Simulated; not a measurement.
# SiTe2: how the settings move a single-point run

Aim: see which settings change the result for SiTe2, by how much, and at what cost. The cell is built on a prototype (3R-MoS2 type) and needn't be the phase found in nature.

Method: reference: DFT, HSE06, plane waves, PAW.

2 further runs of the same task are left out: 2 that didn't finish.

### Step 1. The starting structure

The structure is trigonal, space group R3m (No. 160). Conventional cell: a = 3.857 Å, b = 3.857 Å, c = 18.124 Å, α = 90.00°, β = 90.00°, γ = 120.00°. Si (site symmetry 3m) has 6 Te at 2.82 to 2.86 Å as nearest neighbours. Te (site symmetry 3m) has 3 Si at 2.86 Å as nearest neighbours. Te (site symmetry 3m) is surrounded by 3 Si at 2.82 Å.

As a file:

```xyz
3
Lattice="1.9287 1.1135 6.0413 -1.9287 1.1135 6.0413 0.0000 -2.2270 6.0413" Properties=species:S:1:pos:R:3 pbc="T T T"
Si    0.0000    0.0000   -0.0223
Te    0.0000    0.0000    7.8083
Te    0.0000    0.0000    4.2966
```

### Step 2. Reference

Input file input.yaml:

```yaml
crystal:
  lattice:
    - [1.9286588714, 1.1135117186, 6.0412807703]
    - [-1.9286588714, 1.1135117186, 6.0412807703]
    - [0.0, -2.2270234371, 6.0412807703]
  atoms:
    - { symbol: Si, position: [-0.0012317406, -0.0012317406, -0.0012317406] }
    - { symbol: Te, position: [0.4308317628, 0.4308317628, 0.4308317628] }
    - { symbol: Te, position: [0.2370666445, 0.2370666445, 0.2370666445] }
kpoints:
  mp_grid: { grid: [4, 4, 4] }
hamiltonian:
  xc: hse06
scf:
  occupations: { method: fermi_dirac, width: 0.02 }
  n_extra_bands: 4
output:
  forces: true
  stress: true
  eigenvalues: true
```

Launch:

```sh
$ dft run input.yaml --threads 4 --pin off --max-ram 3686MiB --backend cpu --events-out ev --progress --plain --runs-dir out
```

Standard output, shortened:

```text
Warning: output.stress: scf.convergence.dr2_threshold = 1e-7 eV (the SCF's general default) is looser than the 3e-10 eV advised for a printed stress (1e-10 eV for each atom of the cell: 3). What an SCF threshold leaves in a stress goes as its square root, and in the free energy as the [...]
Warning: output.stress: scf.exx.energy_threshold = 1e-6 eV is looser than the 3e-8 eV advised for a stress under a hybrid functional (1e-8 eV for each atom of the cell: 3). Every SCF of the exchange loop can meet its threshold on dr2 while the loop round them stops early: no threshold on [...]
Warning: RAYON_NUM_THREADS=4 ignored (pool sized by the plan → 4); use --threads N
[...]
scf.n_extra_bands = 4 over 18 filled bands (N_el = 36.0): the run solves 22 bands
[...]
Pseudopotentials: kind: paw
Pseudopotential: Si, paw, valence charge 4, recommended cutoff 420 eV (normal), Si.paw
Pseudopotential: Te, paw, valence charge 16, recommended cutoff 420 eV (normal), Te.paw
Functional definition: HSE06
[...]
Crystal: 3 atoms, lattice volume = 77.845 Å³
Basis set: ecut = 420 eV, 1521 PW (Γ), FFT grids on a1−a3, a2−a3, a3, exchange–correlation on 54×54×90 points (8 copies of the dense FFT grid, shifted against one another)
Bands: 22, of which v1, the nominal top of the filled ones, is band 18 counted from 1 (17 counted from 0)
Symmetry: 6 space group operations
Space group: R3m (ITA 160), of the structure as read, at distance tolerance 4.3e-5 Å
k-points: 13 of 64 (time reversal used)
[...]
SCF iter   1: F=—  HF=-14594.768590 eV  |F-HF|=—  |Δ(HF+E_count)|=         —  Δρ=2.90e-3  dr2=8.71e-3  ethr=1.77e-3  ⟨swp⟩=6.8  Hψ=1159  notcnv=0
[...]
Frozen-core exchange: fock
[...]
SCF 2 stopped early in 7 iterations: F = -14603.766862 eV  dr2 = 7.50e-7
[...]
hybrid outer 1: dexx = +1.209e-2 eV, tail = 1.13e-4 eV
[...]
Frozen-core exchange: fock
[...]
SCF iter   6: F=-14603.767000 eV  HF=-14603.767000 eV  |F-HF|=3.58e-10  |Δ(HF+E_count)|=  3.22e-10  Δρ=6.89e-7  dr2=4.64e-10  ethr=8.82e-12  ⟨swp⟩=3.3  Hψ=608  notcnv=0
[...]
hybrid outer 2: dexx = +6.210e-7 eV, tail = 1.09e-8 eV, Δε = 1.98e-3 eV (about 5.64e-5 eV left of the loop's levels), ΔF = 4.62e-3 eV/Å (tail 5.55e-4)
hybrid SCF converged: 2 outer / 13 inner (+8 warm-up), last move |dexx| = 6.21e-7 eV, tail = 1.09e-8 eV
Stability not checked: this state was not tested for a lower state beside it, because the functional holds exact exchange (a hybrid, or Hartree-Fock), whose exchange loop this test does not read (fock_operator; see scf.lower_state_search)
Free energy (F): -14603.767000 eV
Frozen-core exchange: fock
[...]
E sigma→0 (E₀):  -14603.764909 eV
Entropy (-TS):   -0.004182 eV (-1.394 meV/atom)
Fermi energy:    9.878723 eV
[...]
--- Forces (eV/Å), atoms counted from 1 ---
  atom   1  Si     0.00000000     0.00000000     0.03324873
  atom   2  Te     0.00000000    -0.00000000    -0.16274503
  atom   3  Te     0.00000000     0.00000000     0.12945033
[...]
--- Stress (GPa, compression-positive) ---
        1.315967       0.000000      -0.000000
        0.000000       1.315967      -0.000000
        0.000000      -0.000000      -2.298737
  P = ⅓ Tr σ = 0.1111 GPa (1.111 kbar)
--- Band table (eV; the first three rows and the last of 13) ---
  k-point 0: bands = ["-30.0496", "-30.0356", "-30.0328", "-30.0328", "-30.0085", "-30.0085", "-29.9814", "-29.9814", "-29.9361", "-29.9361", "-5.5124", "-2.5163", "0.8280", "8.5701", "8.5701", "9.3897", "9.3897", "9.5666", "9.6825", "12.6208", "12.6208", "15.0358"]
[...]
```

It took 30 s on 4 threads of Arm Neoverse N1, shared host; peak memory 1.2 GiB.

### Step 3. Variant: exchange pbe, correlation pbe, coeff 0.4, omega 0.2078

input.yaml: that of step 2 with these lines changed.

```diff
@@ -12,3 +12,6 @@
 hamiltonian:
-  xc: hse06
+  xc:
+    exchange: pbe
+    correlation: pbe
+    exx: { coeff: 0.4, omega: 0.2078 }
 scf:
```

Launch:

```sh
$ dft run input.yaml --threads 4 --pin off --max-ram 3686MiB --backend cpu --events-out ev --progress --plain --runs-dir out
```

Standard output, shortened:

```text
Warning: output.stress: scf.convergence.dr2_threshold = 1e-7 eV (the SCF's general default) is looser than the 3e-10 eV advised for a printed stress (1e-10 eV for each atom of the cell: 3). What an SCF threshold leaves in a stress goes as its square root, and in the free energy as the [...]
Warning: output.stress: scf.exx.energy_threshold = 1e-6 eV is looser than the 3e-8 eV advised for a stress under a hybrid functional (1e-8 eV for each atom of the cell: 3). Every SCF of the exchange loop can meet its threshold on dr2 while the loop round them stops early: no threshold on [...]
Warning: RAYON_NUM_THREADS=4 ignored (pool sized by the plan → 4); use --threads N
[...]
scf.n_extra_bands = 4 over 18 filled bands (N_el = 36.0): the run solves 22 bands
[...]
Pseudopotentials: kind: paw
Pseudopotential: Si, paw, valence charge 4, recommended cutoff 420 eV (normal), Si.paw
Pseudopotential: Te, paw, valence charge 16, recommended cutoff 420 eV (normal), Te.paw
Functional definition: unnamed
[...]
Crystal: 3 atoms, lattice volume = 77.845 Å³
[...]
Frozen-core exchange: fock
[...]
SCF iter   3: F=-14609.229937 eV  HF=-14609.229937 eV  |F-HF|=3.46e-10  |Δ(HF+E_count)|=   3.48e-9  Δρ=7.27e-7  dr2=5.32e-10  ethr=5.79e-12  ⟨swp⟩=3.4  Hψ=608  notcnv=0
[...]
hybrid outer 3: dexx = +6.234e-9 eV, tail = 1.31e-9 eV, Δε = 1.40e-4 eV (about 1.51e-5 eV left of the loop's levels), ΔF = 2.14e-4 eV/Å (tail 3.37e-4)
hybrid SCF converged: 3 outer / 17 inner (+8 warm-up), last move |dexx| = 6.23e-9 eV, tail = 1.31e-9 eV
Stability not checked: this state was not tested for a lower state beside it, because the functional holds exact exchange (a hybrid, or Hartree-Fock), whose exchange loop this test does not read (fock_operator; see scf.lower_state_search)
Free energy (F): -14609.229937 eV
Frozen-core exchange: fock
[...]
E sigma→0 (E₀):  -14609.228480 eV
Entropy (-TS):   -0.002913 eV (-0.971 meV/atom)
Fermi energy:    9.741302 eV
[...]
--- Forces (eV/Å), atoms counted from 1 ---
  atom   1  Si     0.00000000     0.00000000     0.04112892
  atom   2  Te     0.00000000    -0.00000000    -0.30141435
  atom   3  Te     0.00000000     0.00000000     0.26028308
[...]
--- Stress (GPa, compression-positive) ---
        0.231635       0.000000       0.000000
        0.000000       0.231635      -0.000000
       -0.000000      -0.000000      -3.863272
  P = ⅓ Tr σ = -1.1333 GPa (-11.333 kbar)
--- Band table (eV; the first three rows and the last of 13) ---
[... band rows left out ...]
[...]
```

Wall time 34 s (4 threads of Arm Neoverse N1, shared host); peak memory 1.2 GiB.

After a change of functional the difference of the totals has no physical meaning; the pressure goes from 0.1 to -1.1 GPa and the largest force goes from 0.16 to 0.30 eV/Å. At this fixed cell a lower pressure means that this functional prefers a smaller volume than the reference.

### Step 4. Changing settings: exchange pbe, correlation pbe, coeff 0.15, omega 0.3

input.yaml: that of step 2 with these lines changed.

```diff
@@ -12,3 +12,3 @@
 hamiltonian:
-  xc: hse06
+  xc: { exchange: pbe, correlation: pbe, exx: { coeff: 0.15, omega: 0.3 } }
 scf:
```

Launch:

```sh
$ dft run input.yaml --threads 4 --pin off --max-ram 3686MiB --backend cpu --events-out ev --progress --plain --runs-dir out
```

Standard output, shortened:

```text
Warning: output.stress: scf.convergence.dr2_threshold = 1e-7 eV (the SCF's general default) is looser than the 3e-10 eV advised for a printed stress (1e-10 eV for each atom of the cell: 3). What an SCF threshold leaves in a stress goes as its square root, and in the free energy as the [...]
Warning: output.stress: scf.exx.energy_threshold = 1e-6 eV is looser than the 3e-8 eV advised for a stress under a hybrid functional (1e-8 eV for each atom of the cell: 3). Every SCF of the exchange loop can meet its threshold on dr2 while the loop round them stops early: no threshold on [...]
Warning: RAYON_NUM_THREADS=4 ignored (pool sized by the plan → 4); use --threads N
[...]
scf.n_extra_bands = 4 over 18 filled bands (N_el = 36.0): the run solves 22 bands
[...]
Pseudopotentials: kind: paw
Pseudopotential: Si, paw, valence charge 4, recommended cutoff 420 eV (normal), Si.paw
Pseudopotential: Te, paw, valence charge 16, recommended cutoff 420 eV (normal), Te.paw
Functional definition: unnamed
[...]
Crystal: 3 atoms, lattice volume = 77.845 Å³
[...]
Frozen-core exchange: fock
[...]
SCF iter   5: F=-14600.161393 eV  HF=-14600.161393 eV  |F-HF|=8.91e-11  |Δ(HF+E_count)|=   3.81e-9  Δρ=3.63e-7  dr2=1.79e-10  ethr=2.86e-12  ⟨swp⟩=3.3  Hψ=685  notcnv=0  defer=1
[...]
hybrid outer 2: dexx = +2.147e-8 eV, tail = 6.16e-10 eV, Δε = 3.56e-4 eV (about 8.21e-6 eV left of the loop's levels), ΔF = 2.44e-4 eV/Å (tail 1.76e-4)
hybrid SCF converged: 2 outer / 12 inner (+8 warm-up), last move |dexx| = 2.15e-8 eV, tail = 6.16e-10 eV
Stability not checked: this state was not tested for a lower state beside it, because the functional holds exact exchange (a hybrid, or Hartree-Fock), whose exchange loop this test does not read (fock_operator; see scf.lower_state_search)
Free energy (F): -14600.161393 eV
Frozen-core exchange: fock
[...]
E sigma→0 (E₀):  -14600.158692 eV
Entropy (-TS):   -0.005401 eV (-1.800 meV/atom)
Fermi energy:    9.930423 eV
[...]
--- Forces (eV/Å), atoms counted from 1 ---
  atom   1  Si    -0.00000000    -0.00000000    -0.00023189
  atom   2  Te     0.00000000     0.00000000     0.02529079
  atom   3  Te    -0.00000000    -0.00000000    -0.02505812
[...]
--- Stress (GPa, compression-positive) ---
        2.290207       0.000000       0.000000
        0.000000       2.290207      -0.000000
        0.000000      -0.000000      -0.965928
  P = ⅓ Tr σ = 1.2048 GPa (12.048 kbar)
--- Band table (eV; the first three rows and the last of 13) ---
[... band rows left out ...]
[...]
```

It took 28 s on 4 threads of Arm Neoverse N1, shared host; peak memory 1.2 GiB.

After a change of functional the difference of the totals has no physical meaning; the pressure goes from 0.1 to 1.2 GPa and the largest force goes from 0.16 to 0.03 eV/Å. At this fixed cell a higher pressure means that this functional prefers a larger volume than the reference.

(Part 1 of 2 ends here.)
